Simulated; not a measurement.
## Cs₄Al₃Os: from a guess to a relaxed structure

All numbers below come from DFT PBE, scalar-relativistic, plane waves, PAW. Cutoff 420 eV, Gaussian smearing, Γ-centred meshes. Cell and atoms relax first on a coarse mesh, the cell is then made exact in the group found at 0.06 to 0.08 Å, and last on a converged mesh; the steps can't lower the symmetry of their start. A test start found moments, so the last steps have collinear spin.

The guess for Cs₄Al₃Os was made by a generator: species swapped into a database cell of CrNi3Sb4 (P-3m1, No. 164), with Os on the Cr sites, Al on the Ni sites and Cs on the Sb sites. The dimensions are guesses.

```xyz
8
Lattice="4.7476 0.0000 0.0000 -2.3738 4.1116 0.0000 0.0000 0.0000 12.4913" Properties=species:S:1:pos:R:3 pbc="T T T"
Cs    2.3738    1.3705    4.4871
Cs    2.3738    1.3705   10.9770
Cs    0.0000    2.7410    8.0042
Cs    0.0000    2.7410    1.5143
Al    0.0000    0.0000    0.0000
Al    0.0000    0.0000    9.4007
Al    0.0000    0.0000    3.0906
Os    0.0000    0.0000    6.2457
```

The zero of energy is the elements' standard structures at the same level; no fitted shifts are applied.

Problem. What does it relax into?

Solution. The symmetry stays P-3m1 (No. 164). The volume per atom grows by 48.1 %, from 30.5 to 45.1 Å³. The shortest distance goes from 3.08 Å (Cs–Al) to 2.41 Å (Al–Os). The ratio c/a of the conventional cell changes by a factor of 0.58. Conventional cell: a = 6.499 Å, c = 9.875 Å. Cs on its first site is surrounded by 3 Os at 3.85 Å, 3 Al at 4.06 Å, 3 Cs at 4.13 Å, 4 Cs at 4.46–4.64 Å and 3 Al at 4.98 Å; Cs on its second site has 6 Al at 3.94–3.98 Å and 7 Cs at 4.46–4.64 Å; around Al on a site of symmetry -3m lie 2 Al at 2.53 Å and 6 Cs at 3.98 Å; Al on a site of symmetry 3m is surrounded by 1 Os at 2.41 Å, 1 Al at 2.53 Å, 6 Cs at 3.94–4.06 Å, 1 Al at 4.82 Å, 3 Cs at 4.98 Å and 1 Al at 5.06 Å; Os is surrounded by 2 Al at 2.41 Å and 6 Cs at 3.85 Å.

```yaml
crystal:
  lattice:
    - [6.49874, 0.00000, 0.00000]
    - [-3.24937, 5.62807, 0.00000]
    - [0.00000, 0.00000, 9.87488]
  atoms:
    - { symbol: Cs, position: [0.66667, 0.33333, 0.41235] }
    - { symbol: Cs, position: [0.66667, 0.33333, 0.86442] }
    - { symbol: Cs, position: [0.33333, 0.66667, 0.58765] }
    - { symbol: Cs, position: [0.33333, 0.66667, 0.13558] }
    - { symbol: Al, position: [0.00000, 0.00000, 0.00000] }
    - { symbol: Al, position: [0.00000, 0.00000, 0.74402] }
    - { symbol: Al, position: [0.00000, 0.00000, 0.25598] }
    - { symbol: Os, position: [0.00000, 0.00000, 0.50000] }
```

Problem. Give its energy and gap.

Solution.

- Formation energy: +0.57 eV/atom
- Gap on the 6×6×4 mesh of the 8-atom cell: 0 eV (a metal)
- Net moment per atom: 0.13 μB
- Moment by site: Os 0.8 μB

A positive value: parting into the elements would lower its energy.

The last run used collinear spin and Gaussian smearing of 0.10 eV. Spin–orbit coupling, which can matter for Os, is left out. Another magnetic order may lie lower. Symmetry constrained the relaxation, so the result can be a saddle point. Another cell of the same search, in Pmm2, lies 25 meV/atom lower, so this cell isn't the stable form at this level. Site moments count only spheres around the atoms; the net moment includes the space between them.

Wall-clock times with 8 atoms in the input, where recorded: PBE single point, 62 s on one thread; PBE cell relaxation (3 runs), 3.4 to 20 min each on 1 to 4 threads. They ran on Arm Neoverse N1. Launch command of the longest: `dft run input.yaml --threads 4 --pin off --max-ram 10240MiB --backend cpu --events-out ev --progress --plain --runs-dir out`. This isn't a like-for-like benchmark. The hosts were shared with other jobs. The program was a development build.
